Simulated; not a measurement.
Method: DFT PBE, scalar-relativistic, plane waves, PAW. All cells share a 420 eV cutoff and Γ-centred k meshes spaced about 0.3 Å⁻¹ or finer (0.25 for metals, 2π included). No spin polarisation.

All energies are static (0 K, no zero-point motion).

Compare these two cells of Be7Te, each relaxed at this level.

A.

```cif
data_structure
_symmetry_space_group_name_H-M 'P-3'
_symmetry_Int_Tables_number 147
_cell_length_a 3.8826
_cell_length_b 3.8826
_cell_length_c 14.2516
_cell_angle_alpha 90.000
_cell_angle_beta 90.000
_cell_angle_gamma 120.000
_cell_volume 186.05
loop_
_atom_site_label
_atom_site_type_symbol
_atom_site_symmetry_multiplicity
_atom_site_Wyckoff_symbol
_atom_site_fract_x
_atom_site_fract_y
_atom_site_fract_z
_atom_site_occupancy
Be1 Be 6 g 0.00449 0.33900 0.19006 1
Be2 Be 2 d 0.33333 0.66667 0.32296 1
Be3 Be 6 g 0.33374 0.00049 0.93711 1
Te1 Te 2 c 0.00000 0.00000 0.60986 1
```

B.

```cif
data_structure
_symmetry_space_group_name_H-M 'P3'
_symmetry_Int_Tables_number 143
_cell_length_a 3.8426
_cell_length_b 3.8426
_cell_length_c 7.2215
_cell_angle_alpha 90.000
_cell_angle_beta 90.000
_cell_angle_gamma 120.000
_cell_volume 92.34
loop_
_atom_site_label
_atom_site_type_symbol
_atom_site_symmetry_multiplicity
_atom_site_Wyckoff_symbol
_atom_site_fract_x
_atom_site_fract_y
_atom_site_fract_z
_atom_site_occupancy
Be1 Be 3 d 0.33257 0.33409 0.25919 1
Be2 Be 1 b 0.33333 0.66667 0.51768 1
Be3 Be 3 d 0.99827 0.33299 0.00639 1
Te1 Te 1 a 0.00000 0.00000 0.66456 1
```

Problem. Which is lower in energy, and by how much?

Solution. A is lower, by 134 meV/atom. A has space group P-3 (No. 147), 11.6 Å³/atom and no gap on its mesh; B has space group P3 (No. 143), 11.5 Å³/atom and no gap. Counting Be atoms around Te (those within 1.25 times the shortest such distance or 1.15 times the sum of covalent radii; a plus sign parts nearer from farther groups), A has Te 3 and B has Te 3+3. Even the lower one lies +0.06 eV/atom against the reference forms of the elements (uncorrected), so neither is stable at this level. In A, Be on a site of symmetry 1 is surrounded by 10 Be at 2.21–2.28 Å; Be on a site of symmetry 3 has 3 Be at 2.28 Å and 3 Te at 2.44 Å; Te is surrounded by 3 Be at 2.44 Å; 1 more site not described. In B, Be on a site of symmetry 1 has 10 Be at 2.21–2.26 Å; around Be on a site of symmetry 3 lie 3 Be at 2.26 Å and 3 Te at 2.46 Å; Te has 3 Be at 2.46 Å and 3 Be at 2.78 Å; 1 more site not described. Both come from trial cells of a structure search.

These runs have no spin–orbit coupling, which can matter for Te. With atoms moved at random, A came back. B had no clear such test and can be a saddle point.

A's advantage of 134 meV/atom probably comes from how the layers are stacked. Its coordinates place four dense beryllium layers together, capped on both sides by Be–Te layers, whereas B has only two such layers between successive tellurium planes. A thus keeps more of the delocalised Be–Be bonding, while B replaces some of it with long, weak Be–Te contacts at 2.78 Å. The short Be–Te bonds are nearly the same in both cells and so hardly explain the difference. In A, tellurium atoms of adjacent slabs also face each other directly, closer than a van der Waals contact but farther apart than a single bond, so weak Te–Te bonding may contribute.

The absence of a gap fits the large excess of beryllium, whose electrons tellurium cannot all take up as telluride. The more telling competitor is beryllium metal plus tetrahedrally bonded BeTe; because BeTe is itself bound relative to the elements, A must lie further above that mixture than above the elements.

Wall times, where recorded: PBE cell relaxation (2 runs, 8 to 16 atoms), 74 s to 2.7 min each on one thread; PBE phonon run, 24 min on 3 threads. They ran on Intel Xeon at 2.7 GHz. Launch command of the longest: `dft run input.yaml --threads 3 --pin off --max-ram 7680MiB --backend cpu --events-out ev --progress --plain --runs-dir out`. This isn't a like-for-like benchmark. The hosts were shared with other jobs. The program was a development build.
